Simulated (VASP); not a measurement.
# Settings for CNH₅: constrained molecular dynamics

CNH₅, molecule in box, 7 atoms in the cell. PBE, constrained or biased molecular dynamics; PAW potentials C, N, H (PBE set). VASP 6.6.1.

Wanted: energy drift within 1 meV/atom/ps; energy fluctuation within 1 meV/atom.

Held coordinates: all bonds to hydrogen; Force field (from an earlier run): trained on the fly.

POSCAR:
```
H5CN
   1.00000000000000
     9.0000000000000000    0.0000000000000000    0.0000000000000000
     0.0000000000000000    8.0000000000000000    0.0000000000000000
     0.0000000000000000    0.0000000000000000    8.5000000000000000
  C               N               H
     1     1     5
Direct
     0.4323329939470459    0.4701647266994076    0.4768621513397042
     0.5582573771428571    0.5634247694770084    0.5421516559277992
     0.4158793901634300    0.3429107278321273    0.5251887621361507
     0.4463155014499283    0.4586789042803253    0.3487570100247757
     0.3294877023509311    0.5413686972699716    0.4969099264397102
     0.6551444420993778    0.4991703064261350    0.5248758317899295
     0.5468881528464304    0.5764068880150212    0.6612546923419328
```

## Time step (fs)

| Time step (fs) | Energy drift (meV/atom/ps) | Energy fluctuation (meV/atom) | Time (s) |
|---|---|---|---|
| 4 | 0.0 | 0.7 | 4.7 |
| 3 | 0.0 | 0.3 | 6.1 |
| 2 | 0.0 | 0.1 | 8.0 |
| 1.5 | 0.0 | 0.1 | 9.5 |
| 1 | 0.0 | 0.0 | 12 |
| 0.5 (reference) | 0.0 | 0.0 | 25 |

## Question

The rows run from the loosest to the tightest. For each series: choose the loosest value from which every tighter one stays within half of the tolerance.

## Answer

- Time step (fs): 3

## All choices together

| Input | Energy drift (meV/atom/ps) | Energy fluctuation (meV/atom) | Time (s) |
|---|---|---|---|
| no constraints at a long step (naive) | no result | no result | 1.1 |
| chosen settings | 0.0 | 0.3 | 6.1 |
| reference settings throughout | 0.0 | 0.0 | 25 |

The tolerance is met.

## The input

INCAR:
```
SYSTEM = H5CN
PREC = Normal
ENCUT = 400
ISYM = 0
ISMEAR = 0
SIGMA = 0.05
LWAVE = .False.
LCHARG = .False.
ML_LMLFF = .True.
ML_MODE = run
NWRITE = 0
IBRION = 0
ISIF = 2
TEBEG = 300
POTIM = 3.0
RANDOM_SEED = 454937 0 0
MDALGO = 1
ANDERSEN_PROB = 0.0
SHAKETOL = 1E-6
NSW = 3330
ML_OUTBLOCK = 10
```

KPOINTS:
```
k-points
0
Gamma
  1 1 1
```

ICONST:
```
R 1 4 0
R 1 5 0
R 1 3 0
R 2 6 0
R 2 7 0
```

Commands:
```
cat potpaw_PBE.64/C/POTCAR potpaw_PBE.64/N/POTCAR potpaw_PBE.64/H/POTCAR > POTCAR
cp ../ML_FF ML_FF
cp ../POSCAR.min POSCAR
mpirun -np 4 vasp_gam > vasp.out
```

Limits: ML_FF is the force field of an earlier training run on this subject; POSCAR.min is its relaxed minimum; no thermostat acts, so the chosen run averages 83 K and not 300 K; forces come from a force field fitted to DFT on this subject alone.

The chosen input took VASP 6.6.1 6.1 s on 4 cores (Intel Xeon Platinum 8559C (Emerald Rapids)), a shared host.
